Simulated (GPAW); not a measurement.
# RuN (F-43m) in GPAW: convergence with plane-wave cutoff (eV)

Aim: find how far plane-wave cutoff (eV) must go before the results for RuN settle, at PBE. This setting moves, with any that are tied to it; all else stays.

Everything below comes from runs of GPAW 26.7.0. Logs are shortened: lines on timing, memory, paths and dates and some standing lists are left out, and cuts for length are marked. The log counts tension as positive stress, the text compression.

## Step 1: Starting point

It takes space group F-43m (No. 216, cubic). The conventional cell has a = 4.895 Å, b = 4.895 Å, c = 4.895 Å, α = 90.00°, β = 90.00°, γ = 90.00°. Ru (site symmetry -43m) is surrounded by 4 N at 2.12 Å. N (site symmetry -43m) is surrounded by 4 Ru at 2.12 Å.

The cell comes from a database or a generator and needn't be the stable form of this composition.

## Step 2: With plane-wave cutoff (eV) 300

The input, run.py:

```python
from ase.dft.bandgap import bandgap
from ase.io import read, write
from ase.units import GPa
from gpaw import GPAW, PW

atoms = read('POSCAR')

calc = GPAW(mode=PW(300),
            xc='PBE',
            kpts={'size': (9, 9, 9), 'gamma': True},
            occupations={'name': 'fermi-dirac', 'width': 0.05},
            nbands=21,
            convergence={'density': 1e-05, 'energy': 1e-05},
            maxiter=100,
            txt='gpaw.txt')
atoms.calc = calc
energy = atoms.get_potential_energy()
forces = atoms.get_forces()
stress = atoms.get_stress()
calc.write('gs.gpw')
write('result.traj', atoms)
print(f'Energy: {energy:.6f} eV')
print('Forces (eV/A):')
print(forces.round(4))
print('Stress (GPa):', (stress / GPa).round(3))
print('Fermi level:', round(calc.get_fermi_level(), 4), 'eV')
print(f'Gap: {bandgap(calc)[0]:.4f} eV, direct: {bandgap(calc, direct=True)[0]:.4f} eV')
```

The input, POSCAR:

```
RuN
1.0
    0.0000000000      2.4474395000      2.4474395000
    2.4474395000      0.0000000000      2.4474395000
    2.4474395000      2.4474395000      0.0000000000
Ru N
1 1
Direct
    0.0000000000      0.0000000000      0.0000000000
    0.2500000000      0.2500000000      0.2500000000
```

Potentials or basis: GPAW PAW data sets (gpaw-data 1.2.1), pw.

The run is started by

```sh
$ OMP_NUM_THREADS=1 python run.py
```

gpaw.txt:

```text
__  _  _
 | _ |_)|_||  |
 |__||  | ||/\| - 26.7.0

Input parameters:
  mode=PW(ecut=300.0),
  convergence={'density': 1e-05, 'energy': 1e-05},
  kpts=MonkhorstPack(size=(9, 9, 9), gamma=True),
  maxiter=100,
  nbands=21,
  occupations=Occupations(name='fermi-dirac', width=0.05),
  xc=XC(name='PBE')

Diagonalizing LCAO Hamiltonian
Converting LCAO to pw mode

           N

       Ru

Atoms  # Å, Bohr magnetons
|   | symbol |        x |        y |        z |    initial magnetic moments |
|---|--------|----------|----------|----------|-----------------------------|
| 0 |     Ru | 0.000000 | 0.000000 | 0.000000 | ( 0.0000,  0.0000,  0.0000) |
| 1 |      N | 1.223720 | 1.223720 | 1.223720 | ( 0.0000,  0.0000,  0.0000) |

Unit cell  # Å
| periodic |        x |        y |        z |  lengths |    angles |
|----------|----------|----------|----------|----------|-----------|
|      yes | 0.000000 | 2.447440 | 2.447440 | 3.461202 | 60.000000 |
|      yes | 2.447440 | 0.000000 | 2.447440 | 3.461202 | 60.000000 |
|      yes | 2.447440 | 2.447440 | 0.000000 | 3.461202 | 60.000000 |

Number of symmetries: 24
Symmetry operations  # r_c * U_cc + t_c -> r_c
|    | kind |            matrix            |
|----|------|------------------------------|
|  0 |  E   |  1, 0, 0,  0, 1, 0,  0, 0, 1 |
|  1 |  σ   |  1, 0, 0,  0, 0, 1,  0, 1, 0 |
|  2 |  σ   |  1, 0,-1,  0, 1,-1,  0, 0,-1 |
|  3 |  C3  |  1, 0,-1,  0, 0,-1,  0, 1,-1 |
|  4 |  C3  |  1,-1, 0,  0,-1, 1,  0,-1, 0 |
|  5 |  σ   |  1,-1, 0,  0,-1, 0,  0,-1, 1 |
|  6 |  σ   |  0, 1, 0,  1, 0, 0,  0, 0, 1 |
|  7 |  C3  |  0, 1, 0,  0, 0, 1,  1, 0, 0 |
|  8 |  C2  |  0, 1,-1,  1, 0,-1,  0, 0,-1 |
|  9 |  S4  |  0, 1,-1,  0, 0,-1,  1, 0,-1 |
| 10 |  C3  |  0, 0, 1,  1, 0, 0,  0, 1, 0 |
| 11 |  σ   |  0, 0, 1,  0, 1, 0,  1, 0, 0 |
| 12 |  S4  |  0, 0,-1,  1, 0,-1,  0, 1,-1 |
| 13 |  C3  |  0, 0,-1,  0, 1,-1,  1, 0,-1 |
| 14 |  S4  |  0,-1, 1,  1,-1, 0,  0,-1, 0 |
| 15 |  C2  |  0,-1, 1,  0,-1, 0,  1,-1, 0 |
| 16 |  C3  |  0,-1, 0,  1,-1, 0,  0,-1, 1 |
| 17 |  S4  |  0,-1, 0,  0,-1, 1,  1,-1, 0 |
| 18 |  S4  | -1, 1, 0, -1, 0, 1, -1, 0, 0 |
| 19 |  C3  | -1, 1, 0, -1, 0, 0, -1, 0, 1 |
| 20 |  C3  | -1, 0, 1, -1, 1, 0, -1, 0, 0 |
| 21 |  S4  | -1, 0, 1, -1, 0, 0, -1, 1, 0 |
| 22 |  σ   | -1, 0, 0, -1, 1, 0, -1, 0, 1 |
| 23 |  C2  | -1, 0, 0, -1, 0, 1, -1, 1, 0 |

BZ-sampling:
  Number of BZ points: 729
  Number of IBZ points: 35

  Monkhorst-Pack size: [9, 9, 9]
  Monkhorst-Pack shift: [0, 0, 0]

K-points  # in reciprocal-cell coordinates
|     |                                coordinates |     weight |
|-----|--------------------------------------------|------------|
|   0 | (  0.00000000,   0.00000000,   0.00000000) | 0.00137174 |
|   1 | (  0.11111111,   0.11111111,   0.00000000) | 0.00823045 |
|   2 | (  0.11111111,   0.11111111,   0.11111111) | 0.01097394 |
|   3 | (  0.22222222,   0.11111111,   0.11111111) | 0.01646091 |
|   4 | (  0.22222222,   0.22222222,   0.00000000) | 0.00823045 |
|   5 | (  0.22222222,   0.22222222,   0.11111111) | 0.03292181 |
|   6 | (  0.22222222,   0.22222222,   0.22222222) | 0.01097394 |
|   7 | (  0.33333333,   0.22222222,   0.11111111) | 0.03292181 |
|   8 | (  0.33333333,   0.22222222,   0.22222222) | 0.03292181 |
|   9 | (  0.33333333,   0.33333333,  -0.33333333) | 0.01646091 |
| ... |                                            |            |
|  34 | (  0.44444444,   0.44444444,   0.44444444) | 0.01097394 |

Plane wave coefficients: 353
Cutoff: 300.0 eV

Spin-components: 1 (collinear spins)
Bands:           21
Projectors:      11
Spin-degeneracy: 2
Datatype:        complex128

Parallelization:
  kpt:    1
  domain: 1
  band:   1

Density:
  Valence electrons: 21.0
  Components: 1
  Grid points: [14 14 14]
  Charge: 0.0  # |e|

Potential:
  Grid points: [14 14 14]

species:
  Ru:
    name:    Ruthenium
    Z:       44.0
    valence: 16
    core:    28
    charge:  0.0  # [|e|]
    compensation charges:
      type: gauss
      rc: 0.39  # [Å]
      lmax: 2
    cutoffs:
      filter: 2.16  # [Å]
      core: 1.30  # [Å]
    projectors
    | kind |    occ | energy [eV] | rcut [Å] |
    |------|--------|-------------|----------|
    |   4s |  2.000 |     -76.316 |    1.281 |
    |   5s |  1.000 |      -4.236 |    1.281 |
    |   4p |  6.000 |     -46.423 |    1.286 |
    |   5p |  0.000 |      -0.913 |    1.286 |
    |   4d |  7.000 |      -5.203 |    1.254 |
    |    d |        |      22.008 |    1.254 |

    Using partial waves for Ru as LCAO basis

  N:
    name:    Nitrogen
    Z:       7.0
    valence: 5
    core:    2
    charge:  0.0  # [|e|]
    compensation charges:
      type: gauss
      rc: 0.18  # [Å]
      lmax: 2
    cutoffs:
      filter: 1.11  # [Å]
      core: 0.96  # [Å]
    projectors
    | kind |    occ | energy [eV] | rcut [Å] |
    |------|--------|-------------|----------|
    |   2s |  2.000 |     -18.583 |    0.603 |
    |   2p |  3.000 |      -7.089 |    0.529 |
    |    s |        |       8.629 |    0.603 |
    |    p |        |      20.123 |    0.529 |
    |    d |        |       0.000 |    0.577 |

    Using partial waves for N as LCAO basis

Reference energy: -124726.846487  # eV

eigensolver:
  PPCG
  Converge bands: occupied
  niter=2

density mixing:
  MSR1-Mixer
  Pratt-step length: 0.05
  Maximum mixing coefficient: 0.75
  Old densities: 10
  SVD Regularization: 0.005
  Good broyden scale: 1.0
  Trust region scale: 1.0
  Backstep threshold: 4.0
  History deletion threshold: 6.0
  Fourier metric: weight=20.0, sigma=0.015

occupation numbers:
  Fermi-Dirac:
    width: 0.0500  # eV

poisson solver:
  ecut: 2400.0  # eV

xc functional:
  name: PBE with 2 nearest neighbor stencil

convergence criteria:
- Maximum integral of absolute [dens]ity change: 1e-05 electrons / valence electron
- Maximum [total energy] change in last 3 cyles: 1e-05 eV / valence electron
- Maximum integral of absolute [eigenst]ate change: 4e-08 eV^2 / valence electron
maximum number of iterations: 100

SCF iterations
|iter     | |      energy | eigst |  dens |
|---------|-|-------------|-------|-------|
|iter:   1| |  -12.368938 | -0.16 |       |
|iter:   2| |  -12.018948 | -2.53 | -1.02 |
|iter:   3| |  -11.398774 | -1.96 | -1.09 |
|iter:   4| |  -11.357133 | -2.57 | -1.57 |
|iter:   5| |  -11.336238 | -3.27 | -1.75 |
|iter:   6| |  -11.335535 | -4.52 | -2.51 |
|iter:   7| |  -11.335570 | -6.11 | -3.08 |
|iter:   8| |  -11.335572c| -6.93 | -3.58 |
|iter:   9| |  -11.335572c| -7.84c| -4.74 |
|iter:  10| |  -11.335572c| -8.28c| -5.15c|

Converged in 10 steps
Energy contributions relative to reference atoms: (reference = -124726.846487)

Energy contributions:
  Kinetic:         -30.975762
  Coulomb:          26.009485
  Zero:              0.268377
  External:          0.000000
  Xc:               -6.633518
  Entropy:          -0.008308
  Spinorbit:         0.000000
  ----------------------------
  Free energy:     -11.339726
  Extrapolated:    -11.335572

dipole moment: (-18.267218, -18.267218, -18.267218)  # |e|*Ang

Fermi level: 7.309
Eigenvalues  # (at kpt = [0.000, 0.000, 0.000])
| band index |      eig [eV] | occ [0-2] |
|------------|---------------|-----------|
|          0 |       -65.521 |     2.000 |
|        ... |               |           |
|          2 |       -35.528 |     2.000 |
|          3 |       -35.528 |     2.000 |
|          4 |        -9.128 |     2.000 |
|          5 |         1.983 |     2.000 |
|          6 |         1.984 |     2.000 |
|          7 |         1.984 |     2.000 |
[... 8 lines left out ...]
|         16 |        20.586 |     0.000 |
|         17 |        24.382 |     0.000 |
|        ... |               |           |
|         20 |        26.300 |     0.000 |

No gap
No difference between direct/indirect transitions

Forces  # eV/Ang
|       x |        y |        z |
|---------|----------|----------|
| 0.00000 |  0.00000 | -0.00000 |  # Ru   0
| 0.00000 | -0.00000 |  0.00000 |  # N    1

Stress tensor  # eV/Ang^3
|         x |         y |         z |
|-----------|-----------|-----------|
|  0.542370 |  0.000000 | -0.000000 |
|  0.000000 |  0.542370 | -0.000000 |
| -0.000000 | -0.000000 |  0.542370 |

# Writing to gs.gpw (mode='')
```

It took 7.2 s on 1 thread of Arm Neoverse V1, shared host; peak memory 0.13 GiB.

What came out:

* Free energy: -11.3397 eV
* Pressure: -86.9 GPa
* Band gap on the k mesh: none (metal or under the smearing width)

## Step 3: With plane-wave cutoff (eV) 350

Changes to run.py since step 2:

```diff
@@ -7,3 +7,3 @@
 
-calc = GPAW(mode=PW(300),
+calc = GPAW(mode=PW(350),
             xc='PBE',
```

POSCAR is that of step 2.

Potentials or basis: GPAW PAW data sets (gpaw-data 1.2.1), pw.

The run is started by

```sh
$ OMP_NUM_THREADS=1 python run.py
```

Wall time 8 s (1 thread of Arm Neoverse V1, shared host); peak memory 0.13 GiB.

Results:

| Item | Value |
| --- | --- |
| Free energy | -13.4156 eV |
| Pressure | -75.3 GPa |
| Band gap on the k mesh | none (metal or under the smearing width) |

## Step 4: With plane-wave cutoff (eV) 400

Changes to run.py since step 3:

```diff
@@ -7,3 +7,3 @@
 
-calc = GPAW(mode=PW(350),
+calc = GPAW(mode=PW(400),
             xc='PBE',
```

POSCAR is that of step 3.

The run is started by

```sh
$ OMP_NUM_THREADS=1 python run.py
```

Wall time 8.2 s (1 thread of Arm Neoverse V1, shared host); peak memory 0.13 GiB.

Results:

| Property | Result |
| --- | --- |
| Free energy | -14.7604 eV |
| Pressure | -63.3 GPa |
| Band gap on the k mesh | none (metal or under the smearing width) |

## Step 5: With plane-wave cutoff (eV) 500

Changes to run.py since step 4:

```diff
@@ -7,3 +7,3 @@
 
-calc = GPAW(mode=PW(400),
+calc = GPAW(mode=PW(500),
             xc='PBE',
```

POSCAR is that of step 4.

The run is started by

```sh
$ OMP_NUM_THREADS=1 python run.py
```

It took 14 s on 1 thread of Arm Neoverse V1, shared host; peak memory 0.14 GiB.

What came out:

```
Free energy            : -16.0484 eV
Pressure               : -46.6 GPa
Band gap on the k mesh : none (metal or under the smearing width)
```

## Step 6: With plane-wave cutoff (eV) 600

Changes to run.py since step 5:

```diff
@@ -7,3 +7,3 @@
 
-calc = GPAW(mode=PW(500),
+calc = GPAW(mode=PW(600),
             xc='PBE',
```

POSCAR is that of step 5.

Potentials or basis: GPAW PAW data sets (gpaw-data 1.2.1), pw.

The run is started by

```sh
$ OMP_NUM_THREADS=1 python run.py
```

Wall time 13 s (1 thread of Arm Neoverse V1, shared host); peak memory 0.15 GiB.

It converged, with:

| Property | Result |
| --- | --- |
| Free energy | -16.4637 eV |
| Pressure | -39.0 GPa |
| Band gap on the k mesh | none (metal or under the smearing width) |

## Step 7: With plane-wave cutoff (eV) 700

Changes to run.py since step 6:

```diff
@@ -7,3 +7,3 @@
 
-calc = GPAW(mode=PW(600),
+calc = GPAW(mode=PW(700),
             xc='PBE',
```

POSCAR is that of step 6.

The run is started by

```sh
$ OMP_NUM_THREADS=1 python run.py
```

It took 24 s on 1 thread of Arm Neoverse V1, shared host; peak memory 0.16 GiB.

The run converged. Its results:

```
Free energy            : -16.5865 eV
Pressure               : -35.9 GPa
Band gap on the k mesh : none (metal or under the smearing width)
```

## Step 8: With plane-wave cutoff (eV) 800

Changes to run.py since step 7:

```diff
@@ -7,3 +7,3 @@
 
-calc = GPAW(mode=PW(700),
+calc = GPAW(mode=PW(800),
             xc='PBE',
```

POSCAR is that of step 7.

The run is started by

```sh
$ OMP_NUM_THREADS=1 python run.py
```

Run time: 25 s. Hardware: 1 thread of Arm Neoverse V1, shared host; peak memory 0.17 GiB.

It converged, with:

| Item | Value |
| --- | --- |
| Free energy | -16.6199 eV |
| Pressure | -34.8 GPa |
| Band gap on the k mesh | none (metal or under the smearing width) |

## Step 9: With plane-wave cutoff (eV) 1000

Changes to run.py since step 8:

```diff
@@ -7,3 +7,3 @@
 
-calc = GPAW(mode=PW(800),
+calc = GPAW(mode=PW(1000),
             xc='PBE',
```

POSCAR is that of step 8.

Potentials or basis: GPAW PAW data sets (gpaw-data 1.2.1), pw.

The run is started by

```sh
$ OMP_NUM_THREADS=1 python run.py
```

It took 37 s on 1 thread of Arm Neoverse V1, shared host; peak memory 0.19 GiB.

Results (log left out):

| Quantity | Value |
| --- | --- |
| Free energy | -16.6301 eV |
| Pressure | -34.4 GPa |
| Band gap on the k mesh | none (metal or under the smearing width) |

## Step 10: With plane-wave cutoff (eV) 1200

Changes to run.py since step 9:

```diff
@@ -7,3 +7,3 @@
 
-calc = GPAW(mode=PW(1000),
+calc = GPAW(mode=PW(1200),
             xc='PBE',
```

POSCAR is that of step 9.

The run is started by

```sh
$ OMP_NUM_THREADS=1 python run.py
```

Run time: 42 s. Hardware: 1 thread of Arm Neoverse V1, shared host; peak memory 0.21 GiB.

It converged, with:

```
Free energy            : -16.6316 eV
Pressure               : -34.4 GPa
Band gap on the k mesh : none (metal or under the smearing width)
```

## Step 11: The series at a glance

```csv
plane-wave cutoff (eV),"energy less the tightest run, at zero smearing (meV/atom)",pressure (GPa),SCF cycles,CPU time (s),peak memory (GiB)
300,2645.83,-86.90,10,7.2,0.13
350,1608.01,-75.30,10,8,0.13
400,935.48,-63.31,10,8.2,0.13
500,291.60,-46.59,10,14,0.14
600,83.92,-39.00,10,13,0.15
700,22.54,-35.93,10,24,0.16
800,5.83,-34.83,10,25,0.17
1000,0.76,-34.42,10,37,0.19
1200,0.00,-34.41,10,42,0.21
```

Against the tightest run, the energy stays within 1 meV/atom from 1000 on; the pressure stays within 0.1 GPa from 1000 on. The tightest run that finished is the yardstick and may itself not be fully converged.

Caveats: the pressure on the cell as given is tens of GPa.
